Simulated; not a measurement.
This GaSb₃ structure is the end of a relaxation. The cell was found from a structure generator's guess, not taken from experiment.

The calculation used DFT PBE, scalar-relativistic, plane waves, PAW. Cutoff 420 eV, Γ-centred mesh, Gaussian smearing, no spin polarisation.

```
Ga Sb
1.0
     3.03186    0.00000    0.00000
     0.00000    3.19507    0.00000
     0.00000    0.00000   11.21022
Ga Sb
1 3
Direct
  0.00000 0.00000 0.00000
  0.00000 0.50000 0.23592
  0.00000 0.00000 0.50000
  0.00000 0.50000 0.76408
```

The zero of energy is the elements' standard structures at the same level; no fitted shifts are applied.

(1) Find its symmetry and describe it.

(2) How far does it lie from the elements in energy?

(3) Is it a metal?

(4) From what recipe could a structure generator have reached it?

Answers

(1) Pmmm (No. 47). Conventional cell: a = 3.032 Å, b = 3.195 Å, c = 11.210 Å. Ga is surrounded by 4 Ga at 3.03–3.20 Å and 4 Sb at 3.09 Å; around Sb on a site of symmetry mm2 lie 6 Sb at 3.03–3.36 Å and 2 Ga at 3.09 Å; around Sb on a site of symmetry mmm lie 8 Sb at 3.03–3.36 Å.

(2) +0.15 eV/atom. It can't be a ground state, since the elements alone are lower.

(3) Yes, bands cross the Fermi level on the 12×10×4 mesh.

(4) One such recipe: species swapped into a database cell of Sn3Pb (Pmmm, No. 47). Other recipes can lead to the same cell.

The last run used a 12×10×4 mesh (in the run's order of axes) for its 4-atom cell and Gaussian smearing of 0.10 eV. Spin–orbit coupling, which can matter for Sb, is left out. Symmetry constrained the relaxation, so the result can be a saddle point. Another cell of the same search, in Im-3m, lies 80 meV/atom lower, so this cell isn't the stable form at this level.

Time and hardware: 3 of the runs behind this (PBE cell relaxation; inputs of 4 atoms) needed 26 s to 3.6 min of wall time each, on one thread of Arm Neoverse V2. Launch command: `dft run input.yaml --threads 1 --pin off --max-ram 2560MiB --backend cpu --events-out ev --progress --plain --runs-dir out`. The hosts were shared, and the program was a development build.
